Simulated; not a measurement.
The calculation used an electronic-structure code, DFT PBE, scalar-relativistic, plane waves, PAW. Settings: cutoff 420 eV, Γ-centred meshes spaced at most about 0.3 Å⁻¹, and about 0.25 Å⁻¹ or finer for metals (2π included), Gaussian smearing. No spin polarisation.

Each guess is relaxed in cell and atoms at zero pressure, on a coarse mesh first where it starts far from rest and then on a converged one. The steps can't lower the symmetry of the start, but it can rise. Energies are static (0 K, no zero-point motion).

Two unrelaxed guesses for Ga₃BSb₂:

Guess 1.

```xyz
6
Lattice="2.8996 1.6741 4.3237 -2.8996 1.6741 4.3237 0.0000 -3.3481 4.3237" Properties=species:S:1:pos:R:3 pbc="T T T"
Ga   -1.4498    0.8370    2.1618
Ga    1.4498    0.8370    2.1618
Ga    0.0000   -1.6741    2.1618
B     0.0000    0.0000    0.0000
Sb    0.0000    0.0000    8.1338
Sb    0.0000    0.0000    4.8373
```

Guess 2.

```xyz
6
Lattice="3.3902 0.0000 0.0000 0.0000 3.3902 0.0000 0.0000 0.0000 10.2644" Properties=species:S:1:pos:R:3 pbc="T T T"
Ga    0.0000    0.0000    8.6125
Ga    0.0000    0.0000    1.6518
Ga    0.0000    0.0000    5.1322
B     1.6951    1.6951    0.0000
Sb    1.6951    1.6951    3.3341
Sb    1.6951    1.6951    6.9303
```

Task: Which guess leads to the lower structure, and by how much?

Result: Guess 2 ends lower, by 84 meV/atom. Guess 1: R-3m at 21.0 Å³/atom → R-3m at 20.4 Å³/atom; Guess 2: P4/mmm at 19.7 Å³/atom → P4/mmm at 20.3 Å³/atom. The shortest distance is 2.56 Å (Ga–B) in the end of guess 1 and 2.54 Å (Ga–B) in the end of guess 2. The end of guess 1 holds Sb–Sb pairs (shortest 2.93 Å); the end of guess 2 holds Sb–Sb nets (shortest 3.04 Å). End of guess 1. Conventional cell: a = 6.230 Å, c = 10.931 Å. Ga has 2 B at 2.56 Å, 2 Sb at 2.83 Å, 4 Ga at 3.12 Å and 4 Sb at 3.44 Å; B is surrounded by 6 Ga at 2.56 Å; around Sb lie 3 Ga at 2.83 Å and 1 Sb at 2.93 Å. End of guess 2. Conventional cell: a = 3.037 Å, c = 13.220 Å. Ga on a site of symmetry 4mm is surrounded by 4 B at 2.54 Å, 1 Ga at 2.72 Å, 4 Ga at 3.04 Å and 4 Sb at 3.39 Å; B is surrounded by 8 Ga at 2.54 Å and 4 B at 3.04 Å; Sb is surrounded by 4 Sb at 3.04 Å and 8 Ga at 3.39–3.40 Å; 1 more site not described.

Ends held by symmetry can be saddle points. Neither end is the lowest form computed: that has space group P3m1 (No. 156) and lies 258 meV/atom below the better end. Even the lowest of the cells shown lies +0.51 eV/atom against the elements. Spin–orbit coupling, which can matter for Sb, is left out. Some types were kept out of the candidates beforehand, so the set may lack a known form.
